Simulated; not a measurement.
Theory: DFT PBE, scalar-relativistic, plane waves, PAW. Settings: cutoff 420 eV, Γ-centred meshes spaced at most about 0.3 Å⁻¹, and about 0.25 Å⁻¹ or finer for metals (2π included), Gaussian smearing. Spin is collinear in cells that carry moments; the others ran without spin or lost their moments.

Each guess is relaxed in cell and atoms at zero pressure, on a coarse mesh first where it starts far from rest and then on a converged one. The steps can't lower the symmetry of the start, but it can rise. Energies are static (0 K, no zero-point motion).

Two unrelaxed guesses for Hf₃CrF:

Guess 1. (collinear spin from parallel moments)

Space group Pm-3m (No. 221). a = 4.193 Å, b = 4.193 Å, c = 4.193 Å, α = 90.00°, β = 90.00°, γ = 90.00°
```
atom  site  symmetry       x       y       z
  Hf    3c    4/mm.m  0.0000  0.5000  0.5000
  Cr    1a      m-3m  0.0000  0.0000  0.0000
   F    1b      m-3m  0.5000  0.5000  0.5000
```

Guess 2. (collinear spin from parallel moments)

Space group Pm-3m (No. 221). a = 4.052 Å, b = 4.052 Å, c = 4.052 Å, α = 90.00°, β = 90.00°, γ = 90.00°
| atom | site | symmetry | x | y | z |
| --- | --- | --- | --- | --- | --- |
| Hf | 3c | 4/mm.m | 0.5000 | 0.0000 | 0.5000 |
| Cr | 1b | m-3m | 0.5000 | 0.5000 | 0.5000 |
| F | 1a | m-3m | 0.0000 | 0.0000 | 0.0000 |

Question: Where do they end, and which end is lower?

Answer: Guess 1 ends lower, by 0.71 eV/atom. Guess 1: Pm-3m at 14.7 Å³/atom → Pm-3m (antiperovskite type) at 18.0 Å³/atom; Guess 2: Pm-3m at 13.3 Å³/atom → Pm-3m (antiperovskite type) at 22.8 Å³/atom. Counting Cr or Hf atoms around F (for each partner element, those within 1.25 times its shortest distance or 1.15 times the sum of covalent radii, where it is the nearest in units of that sum or under 1.3; the shortest distance is added where it is long for a bond), the end of guess 1 has F 6 and the end of guess 2 has F 12 from 3.4 Å. End of guess 1. Conventional cell: a = 4.483 Å. Hf has 2 F at 2.24 Å, 4 Cr at 3.17 Å and 8 Hf at 3.17 Å; around Cr lie 12 Hf at 3.17 Å; around F lie 6 Hf at 2.24 Å. End of guess 2. Conventional cell: a = 4.851 Å. Hf is surrounded by 2 Cr at 2.43 Å, 4 F at 3.43 Å and 8 Hf at 3.43 Å; around Cr lie 6 Hf at 2.43 Å; F is surrounded by 12 Hf at 3.43 Å (long contacts).

Ends held by symmetry can be saddle points. Spin–orbit coupling, which can matter for Hf, is left out. No Hubbard U is applied to the 3d shell of Cr. The magnetic state reached may not be the lowest. Some structure types and database cells were kept out of the candidates from the start, so a known form may be missing.
